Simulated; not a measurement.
A run of the program is set up as follows.

The input input.yaml:

```yaml
crystal:
  lattice:
    - [0.0, 2.37642005, 2.37642005]
    - [2.37642005, 0.0, 2.37642005]
    - [2.37642005, 2.37642005, 0.0]
  atoms:
    - { symbol: Cr, position: [0.0, 0.0, 0.0], spin: 3.0 }
    - { symbol: "N", position: [0.25, 0.25, 0.25] }
hamiltonian:
  xc: lda
  pseudopotentials: { kind: paw }
  hubbard: { sites: [{ species: Cr, l: d, u_eff: 6.0 }] }
magnetization:
  spin_polarized: true
kpoints:
  mp_grid: { grid: [10, 10, 10] }
scf:
  occupations: { method: fermi_dirac, width: 0.05 }
output:
  forces: true
  stress: true
  eigenvalues: true
relax:
  f_tol: 0.01
  max_steps: 40
  cell: { stress_tol: 0.05 }
```

Potentials or basis: built-in PAW.

Command:

```sh
$ dft run input.yaml --threads 2 --pin off --max-ram 5632MiB --backend cpu --events-out ev --progress --plain --runs-dir out
```

Q: What does it give for the relaxed cell?

A: a = 3.205 Å, b = 3.205 Å, c = 3.205 Å, α = 60.00°, β = 60.00°, γ = 60.00°.

Q: Estimate the absolute moment.

A: 4.13 μB per cell.

Q: Predict the band gap on the k mesh.

A: None (metal or under the smearing width).

Step by step:
```tsv
step	energy change (eV)	largest force (eV/Å)	volume (Å³)
1	0.0000	0.0000	26.84
2	-0.1808	0.0000	24.66
3	-0.2177	0.0000	22.96
4	-0.2197	0.0000	23.36
5	-0.2197	0.0000	23.35
6	-0.2131	0.0000	23.35
7	-0.2134	0.0000	23.29
8	-0.2132	0.0000	23.29
9	-0.2132	0.0000	23.29
```

Caveat: the magnetic or orbital state may not be the lowest; the plane-wave basis is chosen anew once the cell has moved, so the energies of steps on either side of that aren't comparable; a cell with one magnetic atom can't hold antiferromagnetic order, which such compounds often take; the PAW data sets come from PBE, with cores solved anew for the run's functional, which leaves a small shift of forces and pressure. The state reached can hang on the start; a lower one may exist.

Timing: the LDA+U cell relaxation behind this (2 atoms in its input) took 26 s of wall time on 2 threads of Intel Xeon Platinum 8488C (Sapphire Rapids), with a peak memory of 0.47 GiB. The host was shared with other jobs. The program was a development build.
